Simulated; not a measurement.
Method: DFT PBE, scalar-relativistic, plane waves, PAW. All cells share a 420 eV cutoff and Γ-centred k meshes spaced at most about 0.3 Å⁻¹ (about 0.25 or finer for metals, 2π included). No spin polarisation.

Temperature and zero-point effects are left out.

Two forms of CaLa2Cd3 were relaxed alike.

A. Space group P6/mmm (No. 191), hexagonal, a = 6.575 Å, c = 5.491 Å. Ca is surrounded by 6 La at 3.80 Å and 12 Cd at 4.28 Å; around La lie 6 Cd at 3.34 Å, 3 La at 3.80 Å and 3 Ca at 3.80 Å; Cd is surrounded by 4 Cd at 3.29 Å, 4 La at 3.34 Å and 4 Ca at 4.28 Å.

B. Space group P6/mmm (No. 191), hexagonal, a = 6.532 Å, c = 5.509 Å. Around Ca lie 6 Cd at 3.27 Å; La has 6 Cd at 3.34 Å and 3 La at 3.77 Å; Cd has 2 Ca at 3.27 Å, 4 Cd at 3.27 Å and 4 La at 3.34 Å.

Problem. Which is lower in energy, and by how much?

Solution. B is lower, by 72 meV/atom. A has space group P6/mmm (No. 191), 34.3 Å³/atom and no gap on its mesh; B has space group P6/mmm (No. 191), 33.9 Å³/atom and no gap. Counting all near atoms (those within 1.25 times the shortest distance at each site; a plus sign parts nearer from farther groups), A has Ca 6+12, La 6+6, Cd 8 and B has Ca 6, La 6+3, Cd 10. Both come from invented guesses. The lowest form computed isn't among them: it has space group R-3m (No. 166), 29.4 Å³/atom and lies 132 meV/atom below the best shown.

Cells relaxed within their symmetry can be saddle points. Some types were kept out of the candidates beforehand, so the set may lack a known form.
